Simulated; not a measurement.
**What DFT gives for ThS**

```
CELL_PARAMETERS angstrom
0.00000 2.84909 2.84909
2.84909 0.00000 2.84909
2.84909 2.84909 0.00000
ATOMIC_POSITIONS crystal
Th 0.50000 0.50000 0.50000
S 0.00000 0.00000 0.00000
```

Method: r2SCAN, no spin polarisation; PAW, plane waves to 500 eV, 10×10×10 Γ-centred mesh, fermi-dirac occupations (width 0.1 eV), atoms fixed.

(1) Which element gives electrons and which takes them?

(2) Is it stable against the elements?

(3) Metal or insulator?

(4) What does the stress say?

(5) What do density and ELF say about some of the short contacts?

Origin: a known structure type with other elements, at an estimated volume, so it need not be a known compound. Caveats: many states at the Fermi level without spin polarisation, so a magnetic state may lie lower.

Answers

(1) Bader charges in e: Th +1.74, S -1.74. In the mean Th gives up most and S takes most.

(2) -2.04 eV an atom against the elements' usual phases (free molecules for gases, crystals otherwise, with no correction for O₂ or N₂), so it is bound against them; other compounds may still compete. Relaxing would lower it.

(3) It is a metal, with about 1 states/eV a cell as the mean within 0.25 eV of the Fermi level, mostly Th d (53 %) and Th f (36 %).

(4) The pressure is 1.7 GPa (compression positive), so with the atoms held at these fractions the cell would first expand.

(5) Th–S at 2.85 Å: least valence density 0.30 e/Å³ and ELF 0.18 there. These are pseudo-fields; inside the PAW spheres they differ from the all-electron ones.

Cost: the run behind this (2 atoms in its input) needed 13 s of wall time on one thread (processor not recorded). The program was a development build.
